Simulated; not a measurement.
Level of theory: DFT PBE, scalar-relativistic, plane waves, PAW. Settings: cutoff 420 eV, Γ-centred meshes spaced at most about 0.3 Å⁻¹, and about 0.25 Å⁻¹ or finer for metals (2π included), Gaussian smearing. No spin polarisation.

All energies are static (0 K, no zero-point motion).

Question: Which of these relaxed structures of In2Te2O is the lowest in energy?
A. Space group R-3m (No. 166), trigonal, a = 4.117 Å, c = 24.730 Å. Around In lie 3 Te at 2.95 Å and 3 In at 3.14 Å; Te is surrounded by 3 O at 2.73 Å and 3 In at 2.95 Å; O is surrounded by 6 Te at 2.73 Å.
B. Space group R3m (No. 160), trigonal, a = 4.219 Å, c = 29.338 Å. Around In on its first site lie 1 O at 2.04 Å and 3 Te at 2.83 Å; around In on its second site lie 3 O at 2.69 Å and 3 Te at 2.85 Å; Te on its first site has 3 In at 2.83 Å; around O lie 1 In at 2.04 Å and 3 In at 2.69 Å; 1 more site not described.
C. Space group I4/mmm (No. 139), tetragonal, a = 4.242 Å, c = 16.587 Å. In has 5 Te at 3.16–3.19 Å; Te is surrounded by 1 O at 2.06 Å and 5 In at 3.16–3.19 Å; O is surrounded by 2 Te at 2.06 Å.

Answer: B. The next of these, C, lies 0.32 eV/atom higher. Counting O or Te atoms around In (for each partner element, those within 1.25 times its shortest distance or 1.15 times the sum of covalent radii, where it is the nearest in units of that sum or under 1.3; a plus sign parts groups by distance over the sum of covalent radii; a slash parts the counts of unlike sites): B has In 4/3+3; C has In 5; A has In 3. All come from invented guesses. The lowest form computed isn't among them: it has space group P-3m1 (No. 164), 35.8 Å³/atom and lies 97 meV/atom below the best shown.

Weakly bound directions are ill-defined at this level, which has no dispersion term (R3m), and this can change margins and order among such cells. Spin–orbit coupling, which can matter for Te, is left out. Cells relaxed within their symmetry can be saddle points. Some candidate types were left out of the draw beforehand, so a known form may be missing.
